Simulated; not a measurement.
This Ca₂AlO structure is the end of a relaxation. The cell was found from a structure generator's guess, not taken from experiment.

All numbers below come from an electronic-structure code, DFT PBE, scalar-relativistic, plane waves, PAW. Cutoff 420 eV, Γ-centred mesh, Gaussian smearing, no spin polarisation.

```
Ca Al O
1.0
     4.99637    0.00000    0.00000
    -2.49819    4.32699    0.00000
     0.00000    0.00000    4.41224
Ca Al O
2 1 1
Direct
  0.66667 0.33333 0.44158
  0.00000 0.00000 0.90952
  0.33333 0.66667 0.08115
  0.00000 0.00000 0.40880
```

The zero of energy is the elements' standard structures at the same level (O₂ as a molecule); no fitted shifts are applied.

Problem. Find its symmetry and describe it.

Solution. P3m1 (No. 156). Conventional cell: a = 4.996 Å, c = 4.412 Å. Ca on its first site has 3 O at 2.89 Å, 3 Al at 3.29 Å and 6 Ca at 3.55–3.72 Å; around Ca on its second site lie 2 O at 2.20–2.21 Å, 3 Al at 2.98 Å and 6 Ca at 3.55–3.72 Å; Al is surrounded by 3 Ca at 2.98 Å, 3 O at 3.23 Å and 3 Ca at 3.29 Å; O is surrounded by 2 Ca at 2.20–2.21 Å, 3 Ca at 2.89 Å and 3 Al at 3.23 Å.

Problem. What is its formation energy per atom?

Solution. −0.82 eV/atom.

Problem. Is it a metal?

Solution. Yes, bands cross the Fermi level on the 12×12×10 mesh.

The last run used a 12×12×10 mesh (in the run's order of axes) for its 4-atom cell and Gaussian smearing of 0.10 eV. An odd number of electrons in the primitive cell allows no gap without spin; a larger cell or a magnetic state could open one. A structure relaxed within its symmetry needn't be a true minimum. Another cell of Ca2AlO relaxed alike, in R-3m, lies 0.57 eV/atom lower, so this cell isn't the stable form at this level.

Wall times with 4 atoms in the input, where recorded: PBE single point (3 runs), 5.6 to 34 s each; PBE cell relaxation (3 runs), 79 s to 6.4 min each. They ran on one thread of Intel Xeon at 2.5 GHz (Skylake/Cascade Lake). Launch command: `dft run input.yaml --threads 1 --pin off --max-ram 2560MiB --backend cpu --events-out ev --progress --plain --runs-dir out`. The times give a sense of scale, and aren't a controlled comparison. The hosts were shared, so the times are rough. The program was a development build.
